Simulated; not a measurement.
An input:

```yaml
crystal:
  lattice:
    - [0.0, 1.8167431579, 1.8167431579]
    - [1.8167431579, 0.0, 1.8167431579]
    - [1.8167431579, 1.8167431579, 0.0]
  atoms:
    - { symbol: Cr, position: [0.0, 0.0, 0.0] }
hamiltonian:
  xc: pbesol
  pseudopotentials:
    kind: paw
    paw:
      Cr: "pseudopotentials/Cr.paw"
basis:
  ecutwfc: 420
  fft_grid_basis: typed
kpoints:
  mp_grid: { grid: [15, 15, 15], shift: [0, 0, 0] }
magnetization:
  spin_polarized: false
scf:
  occupations: { method: fermi_dirac, width: 0.1 }
relax:
  max_steps: 60
  f_tol: 0.01
  cell: {}
output:
  write_density: true
  write_potential: true
  elf: true
  volumetric_format: npy
```

Terminal output

```
Warning: the record states the generating functional pbe (its physics header spells it `PBE`), which answers neither for hamiltonian.xc's functional nor for the pbesol family's — results may be inconsistent (PPs are generated against a specific XC)
Engine: dft, aarch64-unknown-linux-gnu
Pseudopotentials: kind: paw
Pseudopotential: Cr, paw, valence charge 14, recommended cutoff 420 eV (normal) 
Functional definition: PBEsol
  exchange = pbesol_x
  correlation = pbesol_c
Crystal: 1 atoms, lattice volume = 11.993 Å³
Basis set: ecut = 420 eV, 259 PW (Γ), exchange–correlation on 36×36×36 points (8 copies of the dense FFT grid, shifted against one another)
Bands: 11, of which v1, the nominal top of the filled ones, is band 7 counted from 1 (6 counted from 0)
Symmetry: 48 space group operations
Space group: Fm-3m (ITA 225), of the structure as read, at distance tolerance 2.3e-5 Å
k-points: 120 of 3375
Non-local potential: Cr, projectors of the file, l = 0: 3, l = 1: 2, l = 2: 3, l = 3: 1
PAW form: soft (Blöchl's): semilocal exchange-correlation on the pseudo side does not see the compensation charge
PAW frozen core: Cr, regenerated for the run's functional, and the local potential with it (the file was generated under x = pbe(κ = 0.804, μ = 0.2195149727645171), c = pbe(β = 0.06672455060314922))
PAW one-centre angular grid: Cr, 590 points (default); XC on 64 Gauss nodes
Initial density: superposition of atomic densities (neutral atoms: chi_scale 0, normalization atom), corrected by the library's trained network
Initial wavefunctions: pseudopotential atomic-orbital guess
Functional: x = pbesol(κ = 0.804, μ = 0.12345679012345678), c = pbesol(β = 0.046)
SCF iter   1: F=—  HF=-3348.794357 eV  |F-HF|=—  |Δ(HF+E_count)|=         —  Δρ=8.72e-3  dr2=3.49e-3  ethr=1.77e-3  ⟨swp⟩=3.9  Hψ=6426  notcnv=0
SCF iter   2: F=—  HF=-3348.793905 eV  |F-HF|=—  |Δ(HF+E_count)|=   4.52e-4  Δρ=4.71e-3  dr2=1.79e-3  ethr=2.49e-5  ⟨swp⟩=2.9  Hψ=3534  notcnv=0
SCF iter   3: F=—  HF=-3348.793505 eV  |F-HF|=—  |Δ(HF+E_count)|=   3.99e-4  Δρ=2.18e-3  dr2=1.24e-4  ethr=1.28e-5  ⟨swp⟩=2.5  Hψ=1868  notcnv=0
SCF iter   4: F=—  HF=-3348.793513 eV  |F-HF|=—  |Δ(HF+E_count)|=   7.74e-6  Δρ=2.87e-4  dr2=2.44e-6  ethr=8.88e-7  ⟨swp⟩=1.6  Hψ=1577  notcnv=0
SCF iter   5: F=—  HF=-3348.793513 eV  |F-HF|=—  |Δ(HF+E_count)|=   1.43e-8  Δρ=1.91e-5  dr2=1.34e-8  ethr=1.74e-8  ⟨swp⟩=2.0  Hψ=2147  notcnv=0
SCF iter   6: F=-3348.793513 eV  HF=-3348.793513 eV  |F-HF|=1.64e-11  |Δ(HF+E_count)|=   2.16e-9  Δρ=1.41e-6  dr2=3.26e-11  ethr=9.55e-11  ⟨swp⟩=4.3  Hψ=6044  notcnv=0
SCF 1 converged in 6 iterations: F = -3348.793513 eV  dr2 = 3.26e-11
relax step   1: F+E_penalty+E_count = -3348.79351319 eV  Δ(F+E_penalty+E_count) = +0.000e0 eV  max|allowed force component| = 0.000e0 eV/Å  Δτ_max = 0.0000 Å  P = -10.348 GPa  Ω = 11.993 Å³  (6 SCF iters, dr2 threshold 1.00e-7 eV, accepted)
Crystal: 1 atoms, lattice volume = 11.544 Å³
...
iter 1 solved again at ethr=1.49e-9 eV; its pass at ethr=3.10e-3 eV (dr2=2.08e-7 eV) is discarded
SCF iter   1: F=—  HF=-3348.810870 eV  |F-HF|=—  |Δ(HF+E_count)|=         —  Δρ=3.46e-5  dr2=1.72e-8  ethr=1.49e-9  ⟨swp⟩=2.8  Hψ=10095  notcnv=0
SCF iter   2: F=—  HF=-3348.810869 eV  |F-HF|=—  |Δ(HF+E_count)|=   1.08e-6  Δρ=1.79e-5  dr2=6.11e-9  ethr=1.23e-10  ⟨swp⟩=2.0  Hψ=2042  notcnv=0
SCF iter   3: F=—  HF=-3348.810869 eV  |F-HF|=—  |Δ(HF+E_count)|=   1.11e-8  Δρ=7.30e-6  dr2=4.40e-9  ethr=4.36e-11  ⟨swp⟩=2.2  Hψ=2098  notcnv=0
SCF iter   4: F=—  HF=-3348.810869 eV  |F-HF|=—  |Δ(HF+E_count)|=   1.31e-9  Δρ=1.04e-6  dr2=1.56e-11  ethr=3.14e-11  ⟨swp⟩=2.6  Hψ=1958  notcnv=0
SCF iter   5: F=-3348.810869 eV  HF=-3348.810869 eV  |F-HF|=1.36e-12  |Δ(HF+E_count)|=  4.73e-11  Δρ=3.30e-8  dr2=3.19e-14  ethr=1.00e-12  ⟨swp⟩=4.2  Hψ=4471  notcnv=0
SCF 5 converged in 5 iterations: F = -3348.810869 eV  dr2 = 3.19e-14
relax step   5: F+E_penalty+E_count = -3348.81086899 eV  Δ(F+E_penalty+E_count) = +2.007e-4 eV  max|allowed force component| = 0.000e0 eV/Å  Δτ_max = 0.0000 Å  P = -0.029 GPa  Ω = 11.476 Å³  stress off target by 2.87e-2 GPa  SCF on the basis re-selected at this cell (its energy is not comparable with the rows above)  (5 SCF iters)
basis re-selected at this cell: Δ(F+E_penalty+E_count) = +2.007e-4 eV, ΔP = -0.027 GPa vs the last step (what re-selecting the basis moved, of the pressure what is left beyond the Pulay correction that the steps carried, after the strain that the cell walked since its last selection, with what the two solves' SCF thresholds leave and, on support functions, any second-order correction that the steps lacked; it is no measure of the basis error at this ecutwfc). This SCF's stress stands 2.87e-2 GPa from its target on what of the cell is left free (relax.cell.stress_tol is 5.00e-2 GPa) and its largest allowed force component is 0.00e0 eV/Å (relax.f_tol is 1.00e-2 eV/Å): within both
SCF converged after 5 iterations
Free energy (F): -3348.810869 eV
Harris-Foulkes:  -3348.810869 eV  (|F-HF|=1.36e-12)
Internal energy: -3348.754458 eV  (E = F + TS)
E sigma→0 (E₀):  -3348.782664 eV
Entropy (-TS):   -0.056411 eV (-56.411 meV/atom)
Fermi energy:    19.185417 eV
--- Per-component energies (eV) ---
  E_band       = -141.258997
  E_kinetic    = 344.243645
  E_local      = -1172.099958  (includes V_loc(G=0)·N_el)
  E_nonlocal   = 80.722499
  E_hartree    = 511.852217
  E_xc         = -139.266493
  E_vxc        = -178.457870  (∫ρ·V_xc dr)
  E_paw        = -1167.399352  (= ΣΔE_a)
  E_vpaw       = -239.372092  (= ΣTr[D̂ρ^β])
  E_aug_tail   = 0.000346  (compensation charges beyond the density's cutoff)
  E_ewald      = -1806.967363
  E_core_change = 0.160000  (= ΣΔE_core)
  E_smearing   = -0.056411  (= −TS)
  E_closure    = 0.000000  (closes the sum)
  Σ components = -3348.810869   (vs F -3348.810869, Δ=0.00e0)
--- Forces (eV/Å), atoms counted from 1 ---
  atom   1  Cr    -0.00000000     0.00000000    -0.00000000
  max |Σ_I F_I| component: 3.08e-32 eV/Å
--- Stress (GPa, compression-positive) ---
       -0.028704      -0.000000      -0.000000
       -0.000000      -0.028704       0.000000
       -0.000000       0.000000      -0.028704
  P = ⅓ Tr σ = -0.0287 GPa (-0.287 kbar)
--- Band table (eV; the first three rows and the last of 120) ---
  k-point 0: bands = ["-52.0453", "-22.9339", "-22.9339", "-22.9339", "11.5073", "18.7267", "18.7267", "18.7267", "20.5669", "20.5669", "39.1842"]
  k-point 1: bands = ["-52.0367", "-22.9769", "-22.9393", "-22.9393", "11.6932", "18.6358", "18.7899", "18.7899", "20.5312", "20.5312", "39.2517"]
  k-point 2: bands = ["-52.0120", "-23.0975", "-22.9544", "-22.9544", "12.2285", "18.4037", "18.9403", "18.9403", "20.4684", "20.4684", "39.0437"]
  k-point 119: bands = ["-51.7756", "-23.5762", "-23.5327", "-23.2725", "16.1342", "17.3114", "17.8148", "20.3146", "22.1498", "29.0863", "29.3097"]
--- Relaxed structure (4 steps of the walk, 4 accepted, 1 SCFs on fresh bases) ---
  F+E_penalty+E_count = -3348.81086899 eV   max|allowed force component| = 0.000e0 eV/Å   (the final SCF, on the basis selected at the relaxed cell)
  cell:  # Å, volume = 11.4763 Å³
    - [-3.184607520559743e-35, 1.7902919000784678, 1.7902919000784678]
    - [1.7902919000784678, 7.324597297287408e-35, 1.7902919000784678]
    - [1.7902919000784678, 1.7902919000784678, 1.6559959106910665e-34]
  atoms:
    - { symbol: Cr, position: [0.0, 0.0, 0.0] }
```

The PBEsol relaxation behind this took 3.5 s (wall time) on 2 threads (processor not recorded). The program was a development build.
